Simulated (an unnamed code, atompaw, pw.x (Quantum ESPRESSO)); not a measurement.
# Equation-of-state test of one PAW (atompaw) potential (zirconium (Zr))

```json
{
 "Element": "zirconium",
 "Generator": "atompaw 4.2.0.5",
 "Type": "PAW",
 "Functional": "LDA (PW92)",
 "Relativity": "scalar-relativistic",
 "Frozen core": "[Ar] 3d10 4s2",
 "Valence charge": "10",
 "Reference configuration": "4p6 4d2 5s2 5p0",
 "Partial waves": "5s (bound): rc 2.85 bohr; 5s channel at 0.05 Ry: rc 2.85 bohr; 4p (bound): rc 2.30 bohr; 5p (bound, empty): rc 2.85 bohr; 4d (bound): rc 2.85 bohr; 4d channel at 3.7 Ry: rc 1.70 bohr",
 "Local potential": "bessel scheme, radius 2.00 bohr",
 "Core correction": "smooth core density matched at 1.50 bohr",
 "Augmentation charge": "gaussian compensation charge, radius 2.70 bohr; PAW radius 2.85 bohr; waves and projectors: custom polynom2 7 10 vanderbiltortho"
}
```

Atomic tests: cutoffs needed: 21 Ry and 40 Ry (the cutoffs (Ry, on a coarse ladder) from which the occupation-weighted sum of valence levels, in a spherical-Bessel basis at the reference potential, stays within 10 and 1 mRy of its value at 400 Ry); ghost test: no extra level below or beside the all-electron valence levels (s, p, d, f tested) (spherical-Bessel basis up to 400 Ry, 20 bohr box); lowest eigenvalue of the overlap operator: 0.48 (s channel).

Crystal test: sc Zr in pw.x 7.5, no spin, 12³ k-points, Fermi–Dirac smearing 0.01 Ry, cutoffs 50/500 Ry. The lattice is a test structure that the element need not adopt, and mesh and smearing are coarse.

pw.x input:

```
&control
  calculation='scf', prefix='x', pseudo_dir='./', outdir='./tmp', tstress=.true., disk_io='none'
/
&system
  ibrav=0, nat=1, ntyp=1, ecutwfc=50, ecutrho=500, nbnd=12,
  occupations='smearing', smearing='fd', degauss=0.01
/
&electrons
  conv_thr=1e-09, mixing_beta=0.4, electron_maxstep=70
/
ATOMIC_SPECIES
Zr 1.0 Zr.UPF
CELL_PARAMETERS angstrom
  2.84246496 0.00000000 0.00000000
  0.00000000 2.84246496 0.00000000
  0.00000000 0.00000000 2.84246496
ATOMIC_POSITIONS crystal
Zr 0.0000 0.0000 0.0000
K_POINTS automatic
12 12 12 0 0 0
```

```bash
pw.x < Zr.scf.in > Zr.scf.out
```

Q: How does the run end?

A: It converges; the pressure is 3.86 GPa against -0.34 GPa from all-electron LAPW. The largest radius (2.85 bohr) exceeds half the bond length (2.69 bohr), so the spheres overlap, which is one possible source of error among others. This is a poor potential for the solid. The log shows:

```
     unit-cell volume          =     154.9822 (a.u.)^3
     number of electrons       =        10.00
     number of Kohn-Sham states=           12
     kinetic-energy cutoff     =      50.0000  Ry
     charge density cutoff     =     500.0000  Ry
     scf convergence threshold =      1.0E-09
     Exchange-correlation= SLA PW NOGX NOGC
     number of k points=    84  Fermi-Dirac smearing, width (Ry)=  0.0100
     iteration #  1     ecut=    50.00 Ry     beta= 0.40
     total energy              =    -269.14486608 Ry
     estimated scf accuracy    <       0.00787524 Ry
     iteration #  2     ecut=    50.00 Ry     beta= 0.40
     total energy              =    -269.15178621 Ry
     estimated scf accuracy    <       0.00579201 Ry
     iteration #  3     ecut=    50.00 Ry     beta= 0.40
     total energy              =    -269.15263921 Ry
     estimated scf accuracy    <       0.00060406 Ry
     iteration #  4     ecut=    50.00 Ry     beta= 0.40
     total energy              =    -269.15271520 Ry
     estimated scf accuracy    <       0.00001561 Ry
     [... 4 iterations left out ...]
     iteration #  9     ecut=    50.00 Ry     beta= 0.40
     total energy              =    -269.15272252 Ry
     estimated scf accuracy    <       0.00000002 Ry
     iteration # 10     ecut=    50.00 Ry     beta= 0.40
     total energy              =    -269.15272252 Ry
     estimated scf accuracy    <          1.6E-09 Ry
     iteration # 11     ecut=    50.00 Ry     beta= 0.40
     total energy              =    -269.15272252 Ry
     estimated scf accuracy    <          1.9E-09 Ry
     iteration # 12     ecut=    50.00 Ry     beta= 0.40
     the Fermi energy is    11.8358 ev
!    total energy              =    -269.15272252 Ry
     estimated scf accuracy    <          1.4E-11 Ry
     smearing contrib. (-TS)   =      -0.00783725 Ry
     convergence has been achieved in  12 iterations
          total   stress  (Ry/bohr**3)                   (kbar)     P=       38.64
     Message from routine punch:
     Nothing written, as per user request (disk_io='none')
```

Run time: one of the runs behind this, made with atompaw, took 12 s of wall time on one thread (processor not recorded). Launch command: `atompaw < Zr.input > Zr.log`.
